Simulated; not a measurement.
## F started in the widest void in rocksalt CdO, 65 atoms, charge 0

All numbers come from an electronic-structure code (PAW, plane waves, no spin–orbit coupling) at the single k point (¼, ¼, ¼) without its symmetry partners. The atoms were relaxed with PBEsol in a fixed cell; other functionals are single points on those atoms unless said otherwise. The valence top and gap of the host come from its small cell on a dense mesh, with the band extrema sought between the mesh points, lined up by the mean potential, PBEsol gap 0.00 eV, HSE06 gap 0.92 eV.

Cell: a = 9.381 Å, b = 9.381 Å, c = 9.381 Å, α = 90.00°, β = 90.00°, γ = 90.00°.

Nearest atoms after relaxation, from the placed atom (for vacancies from the middle of the vacant sites): Cd at 2.11 Å, Cd at 2.11 Å, Cd at 2.17 Å, O at 2.19 Å, Cd at 2.37 Å, O at 2.39 Å, O at 2.46 Å, O at 2.46 Å.

Chemical potentials μ are those of reference phases of the elements at zero temperature by the same functional (the usual solids, diamond for C, grey Sn, and the molecules H2, N2, O2, F2, Cl2, Br2 and S8).

| functional | E(defect) − E(host) − Σ nμ + q·E_VBM (eV) | monopole (eV) | alignment (eV) | formation energy at E_F = VBM (eV) | moment (μB) | wall time, shared host |
| --- | --- | --- | --- | --- | --- | --- |
| PBEsol | 0.95 | 0.00 | 0.00 | 0.95 | 1.0 | 20 s on NVIDIA GB300 (relaxation) |

Q: Estimate the formation energy and moment that HSE06 gives on these atoms.

A: 1.42 eV at E_F = VBM, moment 1.0 μB.

HSE06 one-electron levels near the gap (the ten most localised at most), from the host's valence top:

| level (eV) | spin | filling | atoms sharing it | element of the atom with most weight |
| --- | --- | --- | --- | --- |
| -0.23 | down | 1.00 | 34.1 | spread |
| -0.21 | up | 1.00 | 32.6 | spread |
| -0.18 | down | 1.00 | 30.2 | spread |
| -0.14 | up | 1.00 | 33.7 | spread |
| -0.12 | down | 1.00 | 30.2 | spread |
| -0.10 | up | 1.00 | 26.1 | spread |
| -0.09 | down | 1.00 | 22.4 | spread |
| -0.08 | up | 1.00 | 20.1 | spread |
| -0.05 | down | 1.00 | 15.8 | O |
| 1.20 | down | 0.00 | 2.8 | O |

All elements are taken at their own reference at once; growth conditions shift these energies, within the limits that competing phases set.

One k point and a cell of this size can leave errors of several tenths of an eV in such numbers.
